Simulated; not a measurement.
# AlN: a single-point run

Wanted: a converged single-point run for AlN, and a check of what comes out. The structure is shown as the input types it. The cell is built on a prototype (CsCl type) and needn't be the phase found in nature.

Program: an electronic-structure code. Level of theory: density functional or hybrid calculation with the settings of its input, plane waves (as first typed). These are calculated values, not measurements.

3 further runs of the same task are left out: 3 that didn't finish.

## Step 1: The system as given

Symmetry: Pm-3m, No. 221, cubic system. Conventional cell: a = 2.585 Å, b = 2.585 Å, c = 2.585 Å, α = 90.00°, β = 90.00°, γ = 90.00°. Al (site symmetry m-3m) has 8 N at 2.24 Å as nearest neighbours. Around N (site symmetry m-3m) lie 8 Al at 2.24 Å.

As a file:

```xyz
2
Lattice="2.5855 0.0000 0.0000 0.0000 2.5855 0.0000 0.0000 0.0000 2.5855" Properties=species:S:1:pos:R:3 pbc="T T T"
Al    0.0000    0.0000    0.0000
N     1.2927    1.2927    1.2927
```

## Step 2: The calculation

Contents of input.yaml:

```yaml
crystal:
  lattice:
    - [2.5854596286, 0.0, 0.0]
    - [0.0, 2.5854596286, 0.0]
    - [0.0, 0.0, 2.5854596286]
  atoms:
    - { symbol: Al, position: [0.0, 0.0, 0.0] }
    - { symbol: "N", position: [0.5, 0.5, 0.5] }
kpoints:
  mp_grid: { grid: [6, 6, 6] }
hamiltonian:
  xc: pbesol
scf:
  occupations: { method: fermi_dirac, width: 1.5 }
  n_extra_bands: 4
output:
  forces: true
  stress: true
  eigenvalues: true
```

Run with:

```sh
> dft run input.yaml --threads 4 --pin off --max-ram 3686MiB --backend cpu --events-out ev --progress --plain --runs-dir out
```

Q: Will this input give a usable result? If not, why, and what should change?

The run converged and reported no error. It gives a pressure of 22 GPa, which is large; a structure far from rest gives such values too, whatever the setting.

The suspect setting: scf.occupations.width is 1.5. Occupations are smeared over electronvolts, wider than many features of the bands. A Fermi-Dirac width of 1.5 eV is an electron temperature of 17400 K.

To check: set scf.occupations.width to 0.02.

Cost: of two timed runs behind this (inputs of 2 atoms), the shorter took 0.67 s of wall time and the longer 0.97 s, on 4 threads (processor not recorded). For example: PBEsol single point, 0.97 s. The program was a development build.
